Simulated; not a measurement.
Space group P-43m (No. 215). a = 5.942 Å, b = 5.942 Å, c = 5.942 Å, α = 90.00°, β = 90.00°, γ = 90.00°
```tsv
atom	site	symmetry	x	y	z
Cd	3d	-42.m	0.0000	0.0000	0.5000
Hg	1b	-43m	0.5000	0.5000	0.5000
S	4e	.3m	0.7519	0.7519	0.7519
```

Equation of state of this Cd$_{3}$HgS$_{4}$ structure (not necessarily the ground state), with shape and atoms relaxed at each volume where symmetry leaves them free. Theory: DFT PBE, scalar-relativistic, plane waves, PAW.

Plane waves to 420 eV, a k mesh through Γ of 6×6×6 on the computed 8-atom cell and Gaussian smearing (0.02 eV); no spin polarisation.

```tsv
V (Å³/atom)	E − E(largest V) (meV/atom)	P (GPa)	gap on mesh (eV)
23.080	43.23	9.07	0.85
23.867	5.95	6.19	0.79
24.653	-18.35	3.77	0.73
25.440	-31.70	1.73	0.67
26.227	-35.84	0.01	0.62
27.014	-32.21	-1.45	0.56
27.801	-22.02	-2.67	0.50
28.850	0.00	-4.01	0.43
```

Task: Fit a third-order Birch–Murnaghan equation, E = E0 + (9V0B0/16)·[(x − 1)³B0' + (x − 1)²(6 − 4x)] with x = (V0/V)^(2/3), to E(V).

Result: V0 = 26.23 Å³/atom, B0 = 53 GPa, B0' = 4.7.

Spin-orbit coupling is left out, which matters for the bands of heavy elements.

The cell was found from a structure generator's guess, not taken from experiment.

Time and hardware: one of the runs behind this, the PBE cell relaxation (8 atoms in its input), took 71 s on one thread of Intel Xeon Platinum 8259CL (Skylake/Cascade Lake), with a peak memory of 0.6 GiB. The host was shared, so the time is rough. The program was a development build.
